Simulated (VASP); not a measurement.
# CdF (Fm-3m) in VASP: further runs, part 2 of 2

VASP 6.6.1. Earlier steps stand in the parts before.

### 4 Relaxation of cell and atoms, TPSSh

File POSCAR:

```
CdF
1.0
    0.0000000000      2.5312012400      2.5312012400
    2.5312012400      0.0000000000      2.5312012400
    2.5312012400      2.5312012400      0.0000000000
Cd F
1 1
Direct
    0.0000000000      0.0000000000      0.0000000000
    0.5000000000      0.5000000000      0.5000000000
```

File INCAR.step1:

```
SYSTEM = CdF
PREC = Accurate ; ENCUT = 600
EDIFF = 1E-5 ; ISMEAR = 0
SIGMA = 0.05 ; LREAL = .FALSE.
LASPH = .TRUE. ; NELM = 60
ALGO = Normal ; LWAVE = .TRUE.
LCHARG = .FALSE. ; GGA = PE
```

File INCAR.step2:

```
SYSTEM = CdF
PREC = Accurate ; ENCUT = 600
EDIFF = 1E-6 ; ISMEAR = 0
SIGMA = 0.05 ; LREAL = .FALSE.
LASPH = .TRUE. ; NELM = 60
ALGO = Normal ; ISIF = 3
LWAVE = .FALSE. ; LCHARG = .FALSE.
METAGGA = TPSS ; LHFCALC = .TRUE.
AEXX = 0.1 ; LMIXTAU = .TRUE.
PRECFOCK = Fast ; IBRION = 2
NSW = 40 ; EDIFFG = -0.01
ISTART = 1
```

File KPOINTS:

```
regular mesh
0
G
  5 5 5
  0 0 0
```

Potentials or basis: VASP PAW PBE potentials, release 64 (Cd, F).

Command:

```console
> cat potpaw_PBE.64/Cd/POTCAR potpaw_PBE.64/F/POTCAR > POTCAR
> cp INCAR.step1 INCAR
> mpirun -np 1 vasp_std > vasp.out
> cp INCAR.step2 INCAR
> mpirun -np 1 vasp_std > vasp.out
```

OUTCAR:

```text
SYSTEM = CdF
   PREC = Accurate
   ENCUT = 600
   EDIFF = 1E-6
   ISMEAR = 0
   LREAL = .FALSE.
   LASPH = .TRUE.
   NELM = 60
   ISIF = 3
   METAGGA = TPSS
   LHFCALC = .TRUE.
   AEXX = 0.1
   PRECFOCK = Fast
   IBRION = 2
   NSW = 40
   EDIFFG = -0.01
   ISTART = 1

 ion  position               nearest neighbor table
   1  0.000  0.000  0.000-   2 2.53   2 2.53   2 2.53   2 2.53   2 2.53   2 2.53
   2  0.500  0.500  0.500-   1 2.53   1 2.53   1 2.53   1 2.53   1 2.53   1 2.53

  LATTYP: Found a face centered cubic cell.
 ALAT       =     5.0624024800

  Lattice vectors:

 A1 = (   0.0000000000,   2.5312012400,   2.5312012400)
 A2 = (   2.5312012400,   0.0000000000,   2.5312012400)
 A3 = (   2.5312012400,   2.5312012400,   0.0000000000)

Analysis of symmetry for initial positions (statically):
=====================================================================
 Subroutine PRICEL returns:
 Original cell was already a primitive cell.

 Routine SETGRP: Setting up the symmetry group for a
 face centered cubic supercell.

 Subroutine GETGRP returns: Found 48 space group operations
 (whereof 48 operations were pure point group operations)
 out of a pool of 48 trial point group operations.

The static configuration has the point symmetry O_h .

Analysis of symmetry for dynamics (positions and initial velocities):
=====================================================================
 Subroutine PRICEL returns:
 Original cell was already a primitive cell.

 Routine SETGRP: Setting up the symmetry group for a
 face centered cubic supercell.

 Subroutine GETGRP returns: Found 48 space group operations
 (whereof 48 operations were pure point group operations)
 out of a pool of 48 trial point group operations.

The dynamic configuration has the point symmetry O_h .

[... 168 lines left out ...]
    total drift:                                0.000000      0.000000     -0.000000

  FREE ENERGIE OF THE ION-ELECTRON SYSTEM (eV)
  ---------------------------------------------------
  free  energy   TOTEN  =       -15.6897779026 eV

  energy  without entropy=      -15.6884534970  energy(sigma->0) =      -15.68911570

--------------------------------------- Ionic step        2  -------------------------------------------

 number of electron      18.9999992 magnetization

 Free energy of the ion-electron system (eV)
  ---------------------------------------------------
  ext. energy  EPLUGINS =         0.00000000
  ---------------------------------------------------
  free energy    TOTEN  =       -15.69060838 eV

  energy without entropy =      -15.68928398  energy(sigma->0) =      -15.68994618

 E-fermi :   2.4964     XC(G=0):  -9.8134

 val. band max:        2.4889333098   @ k =   0.4000   0.4000   0.0000
 cond. band min:       3.7208029175   @ k =  -0.4000   0.4000   0.2000
 fundamental gap:      1.2318696076
 Fermi energy:         2.4963730771

 k-point     1 :       0.0000    0.0000    0.0000
  band No.  band energies     occupation
      1     -23.9044      2.00000
      2      -7.3314      2.00000
      3      -7.3314      2.00000
      4      -7.3314      2.00000
      5      -7.1592      2.00000
      6      -7.1592      2.00000
      7      -3.9779      2.00000
      8      -3.9779      2.00000
      9      -3.9779      2.00000
     10      -2.5167      2.00000
     11      14.2690      0.00000
     12      15.6359      0.00000
     13      15.6359      0.00000
[... 130 lines left out ...]
  band No.  band energies     occupation
      1     -23.7662      2.00000
      2      -7.5088      2.00000
      3      -7.4508      2.00000
      4      -7.4278      2.00000
      5      -7.0581      2.00000
      6      -6.9922      2.00000
      7      -4.8688      2.00000
      8      -4.4968      2.00000
      9      -3.7860      2.00000
     10       3.7208      0.00000
     11       6.5886      0.00000
     12       7.6083      0.00000
     13       9.9712      0.00000

------------------------ aborting loop because EDIFF is reached ----------------------------------------

  FORCE on cell =-STRESS in cart. coord.  units (eV):
  Direction    XX          YY          ZZ          XY          YZ          ZX
  --------------------------------------------------------------------------------------
  -------------------------------------------------------------------------------------
  Total       -0.0003122     -0.0003122     -0.0003122     -0.0000000     -0.0000000      0.0000000
  in kB       -0.0152522     -0.0152522     -0.0152522     -0.0000000     -0.0000000      0.0000000
  external PRESSURE =      -0.0152522 kB  Pullay stress =       0.0000000 kB

 VOLUME and BASIS-vectors are now :
 -----------------------------------------------------------------------------
  energy-cutoff  :      600.00
  volume of cell :       32.79
      direct lattice vectors                 reciprocal lattice vectors
     0.000000000  2.540464728  2.540464728    -0.196814384  0.196814384  0.196814384
     2.540464728 -0.000000000  2.540464728     0.196814384 -0.196814384  0.196814384
     2.540464728  2.540464728 -0.000000000     0.196814384  0.196814384 -0.196814384

 POSITION                                       TOTAL-FORCE (eV/Angst)
 -----------------------------------------------------------------------------------
      2.54046     -0.00000      2.54046         0.000000      0.000000      0.000000
      2.54046      2.54046      2.54046        -0.000000     -0.000000     -0.000000
 -----------------------------------------------------------------------------------
    total drift:                                0.000000      0.000000      0.000000

  FREE ENERGIE OF THE ION-ELECTRON SYSTEM (eV)
  ---------------------------------------------------
  free  energy   TOTEN  =       -15.6906083825 eV

  energy  without entropy=      -15.6892839769  energy(sigma->0) =      -15.68994618

 reached required accuracy - stopping structural energy minimisation
```

OUTCAR.step1:

```text
SYSTEM = CdF
   PREC = Accurate
   ENCUT = 600
   EDIFF = 1E-5
   ISMEAR = 0
   LREAL = .FALSE.
   LASPH = .TRUE.
[... 365 lines left out ...]
      0.00000      0.00000      0.00000         0.000000      0.000000     -0.000000
      2.53120      2.53120      2.53120        -0.000000      0.000000      0.000000
 -----------------------------------------------------------------------------------
    total drift:                                0.000000      0.000000      0.000000

  FREE ENERGIE OF THE ION-ELECTRON SYSTEM (eV)
  ---------------------------------------------------
  free  energy   TOTEN  =        -5.0993372982 eV

  energy  without entropy=       -5.0980128926  energy(sigma->0) =       -5.09867510
```

OSZICAR.step1:

```text
N       E                     dE             d eps       ncg     rms          rms(c)
DAV:   1     0.151906475040E+03    0.15191E+03   -0.11643E+04   260   0.158E+03
DAV:   2    -0.432224791356E+00   -0.15234E+03   -0.14267E+03   280   0.375E+02
DAV:   3    -0.615914134118E+01   -0.57269E+01   -0.57146E+01   285   0.834E+01
DAV:   4    -0.617929161880E+01   -0.20150E-01   -0.20149E-01   295   0.493E+00
DAV:   5    -0.617936248905E+01   -0.70870E-04   -0.70870E-04   285   0.254E-01    0.629E+00
DAV:   6    -0.511367298359E+01    0.10657E+01   -0.32097E+00   308   0.394E+01    0.382E+00
DAV:   7    -0.512086481556E+01   -0.71918E-02   -0.51592E-01   260   0.805E+00    0.223E+00
DAV:   8    -0.510788137583E+01    0.12983E-01   -0.14113E-01   260   0.418E+00    0.757E-01
DAV:   9    -0.509907037752E+01    0.88110E-02   -0.32762E-02   260   0.223E+00    0.107E-01
DAV:  10    -0.509932466644E+01   -0.25429E-03   -0.22354E-03   270   0.554E-01    0.732E-02
DAV:  11    -0.509936111802E+01   -0.36452E-04   -0.36862E-04   260   0.222E-01    0.540E-02
DAV:  12    -0.509933726972E+01    0.23848E-04   -0.96863E-05   260   0.126E-01    0.101E-02
DAV:  13    -0.509933729818E+01   -0.28465E-07   -0.82506E-06   165   0.281E-02
   1 F= -.50993373E+01 E0= -.50986751E+01  d E =-.132441E-02
```

Run time: 13 min. Hardware: 1 thread of Intel Xeon Platinum 8259CL at 2.50GHz (Skylake/Cascade Lake), shared host; peak memory 0.19 GiB.

What came out:

```yaml
Free_energy: -15.6906 eV
Relaxed_volume: 16.40 Å³/atom
Relaxed_cell: a = 3.593 Å, b = 3.593 Å, c = 3.593 Å, α = 60.00°, β = 60.00°, γ = 60.00°
Space_group_after_relaxing_to_0.05_Å: Fm-3m (No. 225)
Energy_gained_by_relaxing: 0.4 meV/atom
Ionic_steps: 2
Pressure_after_relaxing: 0.0 GPa
Band_gap_on_the_k_mesh: none (metal or under the smearing width)
```

The path:
```tsv
step	energy change (eV)	largest force (eV/Å)	pressure (GPa)	volume (Å³)
1	0.0000	0.0000	0.75	32.43
2	-0.0008	0.0000	0.00	32.79
```

Final structure:
```xyz
2
Lattice="0.0000 2.5405 2.5405 2.5405 0.0000 2.5405 2.5405 2.5405 0.0000" Properties=species:S:1:pos:R:3 pbc="T T T"
Cd    2.5405    0.0000    2.5405
F     2.5405    2.5405    2.5405
```

Caveat: the k mesh is coarse (spacing up to 0.43 Å⁻¹), so the values aren't converged, least of all with exact exchange; the PAW data sets were made with another functional, which shifts forces and pressure a little; an odd number of electrons without spin polarisation forces a metal; a magnetic or distorted state may lie lower.

### 5 Relaxation of cell and atoms, PBE

File INCAR:

```
SYSTEM = CdF
  PREC = Accurate
  ENCUT = 600
  EDIFF = 1E-6
  ISMEAR = 0
  SIGMA = 0.05
  LREAL = .False.
  LASPH = .True.
  NELM = 60
  ALGO = Normal
  ISIF = 3
  LWAVE = .False.
  LCHARG = .False.
  GGA = PE
  IBRION = 2
  NSW = 40
  EDIFFG = -0.02
```

File KPOINTS:

```
regular mesh
0
Gamma
  9 9 9
  0 0 0
```

POSCAR is that of step 4.

Command:

```console
> cat potpaw_PBE.64/Cd/POTCAR potpaw_PBE.64/F/POTCAR > POTCAR
> mpirun -np 1 vasp_std > vasp.out
```

Wall time 45 s (1 thread of Intel Xeon Platinum 8488C (Sapphire Rapids), shared host); peak memory 0.18 GiB.

It converged, with:

```
Free energy                            : -5.0821 eV
Relaxed volume                         : 17.38 Å³/atom
Relaxed cell                           : a = 3.663 Å, b = 3.663 Å, c = 3.663 Å, α = 60.00°, β = 60.00°, γ = 60.00°
Space group after relaxing (to 0.05 Å) : Fm-3m (No. 225)
Energy gained by relaxing              : 14.7 meV/atom
Ionic steps                            : 3
Pressure after relaxing                : -0.1 GPa
Band gap on the k mesh                 : none (metal or under the smearing width)
```

The path:
```csv
step,energy change (eV),largest force (eV/Å),pressure (GPa),volume (Å³)
1,0.0000,0.0000,4.47,32.43
2,-0.0294,0.0000,0.22,34.60
3,-0.0295,0.0000,-0.06,34.76
```

Final structure:
```
CELL_PARAMETERS angstrom
0.00000 2.59020 2.59020
2.59020 0.00000 2.59020
2.59020 2.59020 0.00000
ATOMIC_POSITIONS crystal
Cd 0.00000 0.00000 0.00000
F 0.50000 0.50000 0.50000
```

Levels at points of the mesh, in eV from the Fermi level:
```csv
k point,band 7,band 8,band 9,band 10,band 11,band 12,band 13
"(0.00, 0.00, 0.00)",-5.53,-5.53,-5.53,-4.63,11.46,11.46,11.47
```

Caveat: an odd number of electrons without spin polarisation forces a metal; a magnetic or distorted state may lie lower.

### 6 Relaxation of the atoms, LDA

File INCAR:

```
SYSTEM = CdF
PREC = Accurate ; ENCUT = 520
EDIFF = 1E-7 ; ISMEAR = 0
SIGMA = 0.05 ; LREAL = .FALSE.
LASPH = .TRUE. ; NELM = 80
ALGO = Fast ; ISIF = 2
LWAVE = .FALSE. ; LCHARG = .FALSE.
GGA = CA ; IBRION = 2
NSW = 60 ; EDIFFG = -0.01
```

File KPOINTS:

```
Automatic mesh
0
G
  9 9 9
  0 0 0
```

POSCAR is that of step 5.

Potentials or basis: VASP PAW LDA potentials, release 64 (Cd, F).

Command:

```console
> cat potpaw_LDA.64/Cd/POTCAR potpaw_LDA.64/F/POTCAR > POTCAR
> mpirun -np 1 vasp_std > vasp.out
```

Run time: 18 s. Hardware: 1 thread of Intel Xeon Platinum 8488C (Sapphire Rapids), shared host; peak memory 0.14 GiB.

The run converged. Its results:

```
Free energy             : -6.2491 eV
Pressure after relaxing : -3.5 GPa
Band gap on the k mesh  : none (metal or under the smearing width)
```

Final structure:
```
Cd F
1.0
     0.00000    2.53120    2.53120
     2.53120    0.00000    2.53120
     2.53120    2.53120    0.00000
Cd F
1 1
Direct
  0.00000 0.00000 0.00000
  0.50000 0.50000 0.50000
```

Levels at points of the mesh, in eV from the Fermi level:
```tsv
k point	band 8	band 9	band 10	band 11	band 12	band 13
(0.00, 0.00, 0.00)	-5.82	-5.82	-4.83	11.64	12.01	12.01
```

Caveat: the relaxation stopped at its first step, so nothing moved; an odd number of electrons without spin polarisation forces a metal; a magnetic or distorted state may lie lower.

### 7 The runs side by side

| task | level | potentials or basis | cell | k mesh | cutoff (eV) | grid for exact exchange (PRECFOCK) | exchange at q = 0 | mesh quality | gap on the mesh (eV) | pressure (GPa) | relaxed volume (Å³/atom) |
| --- | --- | --- | --- | --- | --- | --- | --- | --- | --- | --- | --- |
| relaxation of cell and atoms | r2SCAN+D3(BJ) | VASP PAW PBE potentials, release 64 (Cd, F) | relaxed | 9 × 9 × 9 | 600 | - | - | not flagged | none | 0.0 | 16.26 |
| relaxation of the atoms | r2SCAN | VASP PAW PBE potentials, release 64 (Cd, F) | atoms relaxed from: atoms moved at random, drawn with an rms of 0.1 Å | 7 × 7 × 7 | 520 | - | - | not flagged | none | 1.1 | - |
| relaxation of cell and atoms | TPSSh | VASP PAW PBE potentials, release 64 (Cd, F) | relaxed | 5 × 5 × 5 | 600 | Fast | default | coarse | none | 0.0 | 16.40 |
| relaxation of cell and atoms | PBE | VASP PAW PBE potentials, release 64 (Cd, F) | relaxed | 9 × 9 × 9 | 600 | - | - | not flagged | none | -0.1 | 17.38 |
| relaxation of the atoms | LDA | VASP PAW LDA potentials, release 64 (Cd, F) | atoms relaxed | 9 × 9 × 9 | 520 | - | - | not flagged | none | -3.5 | - |

Alike in all rows: no spin polarisation; smearing gaussian 0.05 eV.

Caveats: some runs use coarse meshes; an odd number of electrons without spin polarisation forces a metal; a magnetic or distorted state may lie lower; the PAW data sets were made with another functional, which shifts forces and pressure a little (some runs); pairwise dispersion overbinds metals, which lowers pressure and volume (some runs); the relaxation stopped at its first step, so nothing moved (some runs).

Total energies depend on the potentials used, so only differences within one code and one set of settings carry meaning.
